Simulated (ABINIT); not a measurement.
GdTe:

```xyz
2
Lattice="3.7246 0.0000 0.0000 0.0000 3.7246 0.0000 0.0000 0.0000 3.7246" Properties=species:S:1:pos:R:3 pbc="T T T"
Gd    0.0000    0.0000    0.0000
Te    1.8623    1.8623    1.8623
```

The cell comes from a database or a generator and needn't be the stable form of this composition.

Base run:

| Property | Result |
| --- | --- |
| Program | ABINIT 10.8.3 (patched build) |
| Functional | PBEsol |
| Potentials or basis | JTH PAW PBE v2.0 |
| Cutoff | 544 eV |
| k mesh | 5 × 5 × 5 |
| Occupations | gaussian, width 0.05 eV |
| Spin | collinear spin, ferromagnetic start |
| Starting moments | [7.0, 0.0] μB |
| Hubbard terms | Gd f U = 0 eV |

Its results: band gap on the k mesh none (metal or under the smearing width); pressure 2.7 GPa; net moment -0.99 μB per cell; site moments Gd -0.98; Te +0.00 μB.

Problem. The run is repeated on the same cell with these changes: hubbard terms from Gd f U = 0 eV to Gd f U = 6 eV. What comes out?

Solution. Band gap on the k mesh none (metal or under the smearing width); pressure 2.9 GPa; net moment 7.68 μB per cell; site moments Gd +7.29; Te -0.07 μB.

Caveats: the PAW data sets were made with another functional, which shifts forces and pressure a little; spin-orbit coupling is left out, which moves the levels of the heavy elements; a cell with one magnetic atom can't hold antiferromagnetic order, which such compounds often take; the moment fell far below its start of 7 μB, so a state of higher moment may lie lower in energy (some runs).

Run times: of two timed runs behind this (PBEsol+U single point; inputs of 2 atoms), the shorter took 54 s of wall time and the longer 2.1 min, on one thread of Intel Xeon 6975P-C (Granite Rapids). Launch command: `abinit run.abi > log 2>&1`. The hosts were shared, so the times are rough.
